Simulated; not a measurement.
The calculation used an electronic-structure code, DFT PBE, scalar-relativistic, plane waves, PAW. All cells share a 420 eV cutoff and Γ-centred k meshes spaced at most about 0.3 Å⁻¹ (about 0.25 or finer for metals, 2π included). No spin polarisation.

Temperature and zero-point effects are left out.

Two forms of Cs₄Zn were relaxed alike.

A.

```cif
data_structure
_symmetry_space_group_name_H-M 'Pm-3m'
_symmetry_Int_Tables_number 221
_cell_length_a 7.6990
_cell_length_b 7.6990
_cell_length_c 7.6990
_cell_angle_alpha 90.000
_cell_angle_beta 90.000
_cell_angle_gamma 90.000
_cell_volume 456.36
loop_
_atom_site_label
_atom_site_type_symbol
_atom_site_symmetry_multiplicity
_atom_site_Wyckoff_symbol
_atom_site_fract_x
_atom_site_fract_y
_atom_site_fract_z
_atom_site_occupancy
Cs1 Cs 3 d 0.50000 0.00000 0.00000 1
Cs2 Cs 1 b 0.50000 0.50000 0.50000 1
Zn1 Zn 1 a 0.00000 0.00000 0.00000 1
```

B.

```cif
data_structure
_symmetry_space_group_name_H-M 'I422'
_symmetry_Int_Tables_number 97
_cell_length_a 9.7145
_cell_length_b 9.7145
_cell_length_c 9.1441
_cell_angle_alpha 90.000
_cell_angle_beta 90.000
_cell_angle_gamma 90.000
_cell_volume 862.94
loop_
_atom_site_label
_atom_site_type_symbol
_atom_site_symmetry_multiplicity
_atom_site_Wyckoff_symbol
_atom_site_fract_x
_atom_site_fract_y
_atom_site_fract_z
_atom_site_occupancy
Cs1 Cs 8 j 0.68353 0.18353 0.25000 1
Zn1 Zn 2 b 0.00000 0.00000 0.50000 1
```

Task: Which form is favoured at zero pressure, and by what margin per atom?

Result: A is lower, by 19 meV/atom. A has space group Pm-3m (No. 221), 91.3 Å³/atom and no gap on its mesh; B has space group I422 (No. 97), 86.3 Å³/atom and no gap. Counting all near atoms (those within 1.25 times the shortest distance at each site; a plus sign parts nearer from farther groups; a slash parts the counts of unlike sites), A has Cs 2/12+8, Zn 6 and B has Cs 2+7, Zn 8. The lower one is the more open, so pressure narrows the difference. Even the lower one lies +0.08 eV/atom against the reference forms of the elements (uncorrected), so neither is stable at this level. Both come from invented guesses. Shaken at random and relaxed again, B came back. Checks on A: no imaginary mode at Γ (other wave vectors untested).

The k mesh leaves some 4 meV/atom of noise in the energy of each metallic cell. Cells without such a test can be saddle points.
